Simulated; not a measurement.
The calculation used DFT PBE, scalar-relativistic, plane waves, PAW. All cells share a 420 eV cutoff and Γ-centred k meshes spaced at most about 0.3 Å⁻¹ (about 0.25 or finer for metals, 2π included). No spin polarisation in the final relaxations.

These are static total energies at zero pressure.

Compare these two cells of CdP4, each relaxed at this level.

A.

Space group Cmmm (No. 65). a = 7.180 Å, b = 8.485 Å, c = 3.456 Å, α = 90.00°, β = 90.00°, γ = 90.00°
| atom | site | symmetry | x | y | z |
| --- | --- | --- | --- | --- | --- |
| Cd | 2a | mmm | 0.0000 | 0.0000 | 0.0000 |
| P | 4h | 2mm | 0.7091 | 0.0000 | 0.5000 |
| P | 4i | m2m | 0.5000 | 0.8740 | 0.0000 |

B.

Space group Cm (No. 8). a = 10.630 Å, b = 3.472 Å, c = 6.848 Å, α = 90.00°, β = 123.19°, γ = 90.00°
```csv
atom,site,symmetry,x,y,z
Cd,2a,m,0.9245,0.0000,0.0424
P,2a,m,0.9197,0.5000,0.5640
P,2a,m,0.2578,0.0000,0.6781
P,2a,m,0.1186,0.5000,0.4036
P,2a,m,0.7918,0.0000,0.3120
```

Question: Which is lower in energy, and by how much?

Answer: B is lower, by 0.32 eV/atom. A has space group Cmmm (No. 65), 21.1 Å³/atom and no gap on its mesh; B has space group Cm (No. 8), 21.2 Å³/atom and no gap. Counting P atoms around Cd (those within 1.25 times the shortest such distance or 1.15 times the sum of covalent radii; a plus sign parts nearer from farther groups), A has Cd 4+2 and B has Cd 5. A holds P–P pairs (shortest 2.14 Å); B holds P–P chains (shortest 2.25 Å). Even the lower one lies +0.10 eV/atom against the reference forms of the elements (uncorrected), so neither is stable at this level. Both come from invented guesses. A third cell relaxed alike, in P-1, lies 28 meV/atom below the lower of the two; the Cmmm cell fell into it when its atoms were moved at random. The part of the Crystallography Open Database at hand lists CdP4 in space group No. 14, which no cell shown has.

Cells relaxed within their symmetry can be saddle points.

Cost: 3 of the runs behind this (PBE cell relaxation; inputs of 5 atoms) took 3.7 to 6.8 min of wall time each, on one thread of Arm Neoverse V1. Launch command: `dft run input.yaml --threads 1 --pin off --max-ram 2560MiB --backend cpu --events-out ev --progress --plain --runs-dir out`. The hosts were shared, and the program was a development build.
